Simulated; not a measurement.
RuN₂: from a trial structure to a relaxed crystal

All numbers below come from DFT PBE, scalar-relativistic, plane waves, PAW.

The start puts RuN₂ on the cadmium chloride structure type (R-3m, No. 166), with Ru in place of Cd, N in place of Cl, at a guessed volume.

The final relaxation ran on this input, with the default PAW datasets:

```yaml
crystal:
  lattice:
    - [1.5441851365, 0.8915357043, 4.7563020062]
    - [-1.5441851365, 0.8915357043, 4.7563020062]
    - [0.0, -1.7830714085, 4.7563020062]
  atoms:
    - { symbol: Ru, position: [0.0, 0.0, 0.0] }
    - { symbol: "N", position: [0.7291460925, 0.7291460925, 0.7291460925] }
    - { symbol: "N", position: [0.2708539075, 0.2708539075, 0.2708539075] }
basis:
  ecutwfc: 420
kpoints:
  mp_grid: { grid: [18, 18, 18] }
hamiltonian:
  xc: pbe
scf:
  occupations: { method: gaussian, width: 0.1 }
output:
  forces: true
  stress: true
  eigenvalues: true
relax:
  adjacent_minimum: "off"
  f_tol: 0.01
  max_steps: 80
  cell: { stress_tol: 0.05 }
```

Launched as:

```bash
dft run input.yaml --threads 1 --pin off --max-ram 2560MiB --backend cpu --events-out ev --progress --plain --runs-dir out
```

It took 99 s on 1 thread of Intel(R) Xeon(R) Processor @ 2.50GHz (Skylake/Cascade Lake), on a shared host, peak memory 0.64 GiB.

The program printed at the end:

```
SCF converged after 4 iterations
Free energy (F): -6642.987674 eV
Harris-Foulkes:  -6642.987674 eV  (|F-HF|=1.18e-11)
Internal energy: -6642.974856 eV  (E = F + TS)
E sigma→0 (E₀):  -6642.981265 eV
Entropy (-TS):   -0.012818 eV (-4.273 meV/atom)
Fermi energy:    9.212725 eV
--- Per-component energies (eV) ---
  E_band       = -273.857014
  E_kinetic    = 764.018896
  E_local      = -3058.056230  (includes V_loc(G=0)·N_el)
  E_nonlocal   = 434.236579
  E_hartree    = 1114.301038
  E_xc         = -306.574911
  E_vxc        = -386.367600  (∫ρ·V_xc dr)
  E_paw        = -3712.677534  (= ΣΔE_a)
  E_vpaw       = -256.290810  (= ΣTr[D̂ρ^β])
  E_aug_tail   = 0.000025  (compensation charges beyond the density's cutoff)
  E_ewald      = -1878.222719
  E_smearing   = -0.012818  (= −TS)
  E_closure    = 0.000000  (closes the sum)
  Σ components = -6642.987674   (vs F -6642.987674, Δ=0.00e0)
--- Forces (eV/Å), atoms counted from 1 ---
  atom   1  Ru     0.00000000     0.00000000     0.00000000
  atom   2  N      0.00000000     0.00000000    -0.00048808
  atom   3  N      0.00000000     0.00000000     0.00048808
  max |Σ_I F_I| component: 5.42e-20 eV/Å
--- Stress (GPa, compression-positive) ---
       -0.030464       0.000000       0.000000
        0.000000      -0.030464       0.000000
        0.000000       0.000000       0.044312
  P = ⅓ Tr σ = -0.0055 GPa (-0.055 kbar)
--- Relaxed structure (1 steps of the walk, 1 accepted, 1 SCFs on fresh bases) ---
  F+E_penalty+E_count = -6642.98767390 eV   max|allowed force component| = 4.881e-4 eV/Å   (the final SCF, on the basis selected at the relaxed cell)
  cell:  # Å, volume = 39.2879 Å³
    - [1.544185, 0.891536, 4.756302]
    - [-1.544185, 0.891536, 4.756302]
    - [0.0, -1.783071, 4.756302]
  atoms:
    - { symbol: Ru, position: [0.0, 0.0, 0.0] }
    - { symbol: N, position: [0.729146, 0.729146, 0.729146] }
    - { symbol: N, position: [0.270854, 0.270854, 0.270854] }
```

Absolute energies hang on the potentials; compare differences alone.

The result has space group R-3m (No. 166). Around Ru lie 6 N at 1.99 Å; N is coordinated by 3 Ru at 1.99 Å.

Against the elements it lies at 1.25 eV/atom. The zero of energy is the elements' standard structures at the same level (N₂ as a molecule); no fitted shifts are applied.

The k mesh leaves about 4 meV/atom of noise in metals. Weakly bound directions are ill-defined at this level, which has no dispersion term.

A structure relaxed within its symmetry needn't be a true minimum.